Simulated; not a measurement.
Method: DFT PBE, scalar-relativistic, plane waves, PAW. All cells share a 420 eV cutoff and Γ-centred k meshes spaced at most about 0.3 Å⁻¹ (about 0.25 or finer for metals, 2π included). No spin polarisation.

These are static total energies at zero pressure.

Question: Order these relaxed structures of Zn3GeO by energy, lowest first, with the energy over the lowest of them.
A. Space group P4mm (No. 99), tetragonal, a = 3.811 Å, c = 6.374 Å. Zn on a site of symmetry 2mm has 2 O at 2.14 Å, 2 Ge at 2.60 Å, 4 Zn at 2.70 Å and 2 Zn at 2.86 Å; Zn on a site of symmetry 4mm has 1 Ge at 2.47 Å, 4 Zn at 2.86 Å and 4 O at 2.94 Å; around Ge lie 5 Zn at 2.47–2.60 Å; around O lie 4 Zn at 2.14 Å and 4 Zn at 2.94 Å.
B. Space group Pm-3m (No. 221), cubic, a = 4.658 Å. Zn is surrounded by 2 Ge at 2.33 Å, 4 O at 3.29 Å and 8 Zn at 3.29 Å; Ge is surrounded by 6 Zn at 2.33 Å; O is surrounded by 12 Zn at 3.29 Å (long contacts).

Answer: A (0 meV/atom), B (615 meV/atom). Forms: A P4mm; B antiperovskite type, Pm-3m. Counting Ge or Zn atoms around O (for each partner element, those within 1.25 times its shortest distance or 1.15 times the sum of covalent radii, where it is the nearest in units of that sum or under 1.3; the shortest distance is added where it is long for a bond): A has O 4; B has O 12 from 3.3 Å. Both come from invented guesses. The lowest form computed isn't among them: it has space group P4/mmm (No. 123), 15.4 Å³/atom and lies 101 meV/atom below the best shown.

Cells relaxed within their symmetry can be saddle points. Some types were kept out of the candidates beforehand, so the set may lack a known form.
